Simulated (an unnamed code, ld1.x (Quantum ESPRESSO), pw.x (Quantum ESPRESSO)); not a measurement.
# Equation-of-state test of one ultrasoft potential (phosphorus)

ld1.x (Quantum ESPRESSO) 7.5 input, shortened:

```
&input
   title='P', zed=15., rel=1, dft='PBESOL', iswitch=3,
   config='[Ne] 3s2 3p3 3d-2'
 /
 &inputp
   pseudotype=3, tm=.true., lloc=-1, rcloc=1.30,
   nlcc=.false.,
   which_augfun='PSQ', rmatch_augfun=1.05
 /
6
3S  1  0   2.00   0.00  1.40  1.85  0.0
3S  1  0   0.00  -0.35  1.40  1.85  0.0
3P  2  1   3.00   0.00  1.15  1.35  0.0
3P  2  1   0.00   0.40  1.15  1.35  0.0
3D  3  2  -2.00   0.45  1.65  2.05  0.0
3D  3  2  -2.00   2.60  1.65  2.05  0.0
 &test
   configts(1)='3s2 3p3'
 /
```

Crystal test: diamond P in pw.x 7.5, no spin, 9³ k-points, Fermi–Dirac smearing 0.01 Ry, cutoffs 40/540 Ry. The lattice is a test structure that the element need not adopt, and mesh and smearing are coarse.

pw.x input:

```
&control
  calculation='scf', prefix='x', pseudo_dir='./', outdir='./tmp', tstress=.true., disk_io='none'
/
&system
  ibrav=0, nat=2, ntyp=1, ecutwfc=40, ecutrho=540, nbnd=12,
  occupations='smearing', smearing='fd', degauss=0.01
/
&electrons
  conv_thr=1e-09, mixing_beta=0.4, electron_maxstep=70
/
ATOMIC_SPECIES
P 1.0 P.UPF
CELL_PARAMETERS angstrom
  0.00000000 2.69390486 2.69390486
  2.69390486 0.00000000 2.69390486
  2.69390486 2.69390486 0.00000000
ATOMIC_POSITIONS crystal
P 0.0000 0.0000 0.0000
P 0.2500 0.2500 0.2500
K_POINTS automatic
9 9 9 0 0 0
```

```bash
pw.x < P.scf.in > P.scf.out
```

Q: How does the run end?

A: Failed (c_bands: too many bands are not converged). The logarithmic derivative shows an extra or strongly shifted pseudo pole above the reference energy (p near 1.07 Ry). The log shows:

```
Message from routine setup:
     using ibrav=0 with symmetry is DISCOURAGED, use correct ibrav instead
     lattice parameter (alat)  =       7.1994  a.u.
     unit-cell volume          =     263.8599 (a.u.)^3
     number of electrons       =        10.00
     number of Kohn-Sham states=           12
     kinetic-energy cutoff     =      40.0000  Ry
     charge density cutoff     =     540.0000  Ry
     scf convergence threshold =      1.0E-09
     Exchange-correlation= PBESOL
     number of k points=    35  Fermi-Dirac smearing, width (Ry)=  0.0100
     iteration #  1     ecut=    40.00 Ry     beta= 0.40
     c_bands:  5 eigenvalues not converged
     c_bands:  3 eigenvalues not converged
     c_bands:  4 eigenvalues not converged
     c_bands:  3 eigenvalues not converged
     [... 11 repeated lines left out ...]
     total energy              =     -26.31681155 Ry
     estimated scf accuracy    <       0.00923977 Ry
     iteration #  2     ecut=    40.00 Ry     beta= 0.40
     total energy              =     -26.31874886 Ry
     estimated scf accuracy    <       0.00294256 Ry
     iteration #  3     ecut=    40.00 Ry     beta= 0.40
     [... 8 repeated lines left out ...]
     total energy              =     -26.32863793 Ry
     estimated scf accuracy    <       0.00013321 Ry
     iteration #  4     ecut=    40.00 Ry     beta= 0.40
     Error in routine c_bands (1):
     too many bands are not converged
```
